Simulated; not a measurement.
The calculation used DFT PBE, scalar-relativistic, plane waves, PAW. All cells share a 420 eV cutoff and Γ-centred k meshes spaced about 0.3 Å⁻¹ or finer (0.25 for metals, 2π included). No spin polarisation.

These are static total energies at zero pressure.

Two relaxed structures of Ta5N:

A.

```
CELL_PARAMETERS angstrom
-1.62542 1.62542 9.09396
1.62542 -1.62542 9.09396
1.62542 1.62542 -9.09396
ATOMIC_POSITIONS crystal
Ta 0.61319 0.61319 0.00000
Ta 0.38681 0.38681 0.00000
Ta 0.00000 0.00000 0.00000
Ta 0.20403 0.20403 0.00000
Ta 0.79597 0.79597 0.00000
N 0.50000 0.50000 0.00000
```

B.

```
CELL_PARAMETERS angstrom
3.22560 0.00000 0.00000
0.00000 3.22560 0.00000
0.00000 0.00000 18.18801
ATOMIC_POSITIONS crystal
Ta 0.00000 0.50000 0.73618
Ta 0.50000 0.00000 0.64237
Ta 0.00000 0.50000 0.54706
Ta 0.00000 0.50000 0.93163
Ta 0.00000 0.50000 0.17296
Ta 0.50000 0.00000 0.06837
Ta 0.50000 0.00000 0.82704
Ta 0.50000 0.00000 0.26382
Ta 0.00000 0.50000 0.35763
Ta 0.50000 0.00000 0.45294
N 0.00000 0.50000 0.05263
N 0.50000 0.00000 0.94737
```

Problem. Which would you expect to be lower, and how large is the difference?

Solution. A is lower, by 48 meV/atom. A has space group I4/mmm (No. 139), 16.0 Å³/atom and no gap on its mesh; B has space group P4/nmm (No. 129), 15.8 Å³/atom and no gap. Counting Ta atoms around N (those within 1.25 times the shortest such distance or 1.15 times the sum of covalent radii, 1.27 where that leaves under three; a plus sign parts nearer from farther groups), A has N 2+4 and B has N 6. In A, Ta on a site of symmetry 4mm is surrounded by 1 N at 2.06 Å, 4 Ta at 2.83 Å and 9 Ta at 3.09–3.32 Å; Ta on a site of symmetry 4/mmm is surrounded by 4 N at 2.30 Å, 12 Ta at 3.09–3.25 Å and 2 Ta at 3.71 Å; N has 2 Ta at 2.06 Å and 4 Ta at 2.30 Å; 1 more site not described. In B, Ta on its first site is surrounded by 8 Ta at 2.82–2.85 Å, 4 Ta at 3.23 Å and 2 Ta at 3.44–3.56 Å; Ta on its second site has 8 Ta at 2.85–2.86 Å and 6 Ta at 3.23–3.45 Å; around N lie 6 Ta at 2.19–2.30 Å; 3 more sites not described. Both come from trial cells of a structure search.

Spin–orbit coupling, which can matter for Ta, is left out. Trial moments fell under 0.15 μB along the way in I4/mmm and P4/nmm; another start might hold them. With atoms moved at random, B came back. A had no clear such test and can be a saddle point.

Wall-clock times, where recorded: PBE single point (4 runs, 6 to 12 atoms), 28 to 35 s each on one thread; PBE cell relaxation (2 runs, 6 to 12 atoms), 2.3 to 3.4 min each on one thread; PBE phonon run, 19 min on 3 threads. They ran on Intel Xeon Platinum 8488C (Sapphire Rapids). Launch command of the longest: `dft run input.yaml --threads 3 --pin off --max-ram 7680MiB --backend cpu --events-out ev --progress --plain --runs-dir out`. This isn't a like-for-like benchmark. The hosts were shared, and the program was a development build.
